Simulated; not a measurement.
Structure types of GaSb compared at 25 GPa

Structure types of GaSb are relaxed in primitive cells with their symmetry kept at 25 GPa, on PAW files; LAPW relaxes the small cells further and takes the PAW cell for the others (marked *). The enthalpy is E + pV at zero temperature, without zero-point motion. Only the types listed were tried, and differences under about 5 meV/atom are mesh noise. The real phase may be another.

Level of theory: DFT with PBE, scalar-relativistic, in the program; Fermi–Dirac smearing of 0.08 eV, no spin polarisation. LAPW: all electrons, basis error target 0.5 meV/atom; PAW: frozen-core files, cutoff 420 eV.

k meshes: rocksalt 13×13×13, CsCl 13×13×13, zincblende 12×12×12, wurtzite 9×9×5, NiAs 10×10×6.

Spin–orbit coupling is left out, which matters for the heavy atoms.

Which type is lowest in enthalpy, and by how much?

CsCl, 50 meV/atom below rocksalt. The whole table:

| start type | ends as | a, b, c (Å) | V (Å³/atom) | H − H(lowest), LAPW (meV/atom) | same, PAW |
| --- | --- | --- | --- | --- | --- |
| rocksalt | rocksalt, Fm-3m | 5.337, 5.337, 5.337 | 19.00 | 50.2 | 50.3 |
| CsCl | CsCl, Pm-3m | 3.306, 3.306, 3.306 | 18.06 | 0.0 | 0.0 |
| zincblende | zincblende, F-43m | 5.651, 5.651, 5.651 | 22.56 | 512.3 | 513.1 |
| wurtzite* | wurtzite, P6_3mc | 3.968, 3.968, 6.607 | 22.52 | 520.8 | 521.6 |
| NiAs* | NiAs, P6_3/mmc | 3.553, 3.553, 6.917 | 18.91 | 72.2 | 72.3 |

Split the lead of CsCl over rocksalt into energy and pV.

For rocksalt less CsCl: ΔE = -96.1 meV/atom, and p·ΔV = 25 GPa × +0.9377 Å³ × 6.242 meV/(GPa·Å³) = +146.3 meV/atom, together 50.2 meV/atom. CsCl wins by its smaller volume, against the internal energy.

Timing: 10 timed runs behind this (inputs of 2 to 4 atoms) took 11 to 82 s of wall time each (median 40 s), on one thread of Intel Xeon Platinum 8488C (Sapphire Rapids). Launch command: `dft run input.yaml --threads 1 --pin off --max-ram 3584MiB --backend cpu --events-out ev --progress --plain --runs-dir out`. The hosts were shared, and the program was a development build.
